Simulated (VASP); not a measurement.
# A VASP 6.6.1 single-point calculation on AgBr

INCAR

```
LCHARG = .FALSE.
LREAL = .FALSE.
LWAVE = .FALSE.
SIGMA = 0.02
ISIF = 2
NSW = 0
EDIFF = 1E-7
GGA = PE
ISMEAR = -1
IBRION = -1
NBANDS = 16
LASPH = .TRUE.
PREC = Accurate
ENCUT = 520
NELM = 69
```

KPOINTS

```
KPOINTS created by Atomic Simulation Environment
0
Gamma
8 8 8
0 0 0
```

POSCAR

```
Ag Br
 1.0000000000000000
     2.8493420000000000    0.0000000000000000    2.8927330000000002
     0.0000000000000000    2.8927330000000002    2.8927330000000002
     2.8493420000000000    2.8927330000000002    0.0000000000000000
 Ag  Br
   1   1
Cartesian
  0.0000000000000000  0.0000000000000000  0.0000000000000000
  2.8493420000000000  2.8927330000000002  2.8927330000000002
```

The recommended PBE PAW datasets give the neutral cell 18 valence electrons.

Command

```
mpirun -np 1 vasp_std
```

Standard output (part)

```
|     EEEEEEE  RRRRRR   RRRRRR   OOOOOOO  RRRRRR      ###     ###     ###     |
|     E        R     R  R     R  O     O  R     R     ###     ###     ###     |
|     E        R     R  R     R  O     O  R     R     ###     ###     ###     |
|     EEEEE    RRRRRR   RRRRRR   O     O  RRRRRR       #       #       #      |
|     E        R    R   R    R   O     O  R    R      ###     ###     ###     |
|     EEEEEEE  R     R  R     R  OOOOOOO  R     R     ###     ###     ###     |
|     ERROR: the triple product of the basis vectors is negative exchange     |
|     two basis vectors                                                       |
|       ---->  I REFUSE TO CONTINUE WITH THIS SICK JOB ... BYE!!! <----       |
```

VASP stopped before the first electronic step.

The fault: left-handed cell vectors.

The run took about 0.4 s on one core of a shared host (Intel Xeon 6975P-C).
